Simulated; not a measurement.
**Notes on TaI$_{4}$**

```xyz
10
Lattice="0.0000 7.8217 0.0000 4.4927 -3.9109 5.0944 4.8862 3.9109 -5.0944" Properties=species:S:1:pos:R:3 pbc="T T T"
Ta    0.0000    1.6958    0.0000
Ta    0.0000    6.1260    0.0000
I     5.1748    3.9109   -2.8783
I     4.2040    3.9109    2.8783
I     6.7473    2.0720    0.2743
I     2.6316    2.0720   -0.2743
I     2.6316    5.7498   -0.2743
I     6.7473    5.7498    0.2743
I     5.0542    7.8217   -3.1066
I     4.3247    0.0000    3.1066
```

Method: PBE, no spin polarisation; PAW, plane waves to 420 eV, 4×4×4 Γ-centred mesh, fermi-dirac occupations (width 0.0377 eV), atoms fixed.

- Forces: The largest is on I3 (and as large on other atoms): 0.50 eV/Å, components (-0.11, 0.00, -0.49). It makes 38° with the line to a nearest neighbour, Ta2 at 2.81 Å, pointing towards it.
- Band edges: Within 0.7 eV of the edges, the states project mainly on I p (56 %) and Ta d (41 %) below the gap and on Ta d (68 %) and I p (29 %) above it.
- Electronic structure: The gap is 0.63 eV, indirect (the least direct gap found is 0.82 eV). A semilocal functional usually gives too small a gap.
- Charges: Bader charges in e: Ta +1.53, I -0.42 to -0.36. In the mean Ta gives up most and I takes most.
- Stress: The pressure is 0.4 GPa (compression positive), so with the atoms held at these fractions the cell is close to zero pressure. The principal stresses -0.6, -0.3, 2.0 GPa differ, so its shape would change too.

Origin: a known structure type with other elements, at an estimated volume, so it need not be a known compound. Caveats: no spin-orbit coupling, which can shift this gap by tenths of an eV.

The run behind this (10 atoms in its input) took 3.8 min of wall time on one thread (processor not recorded). The program was a development build.
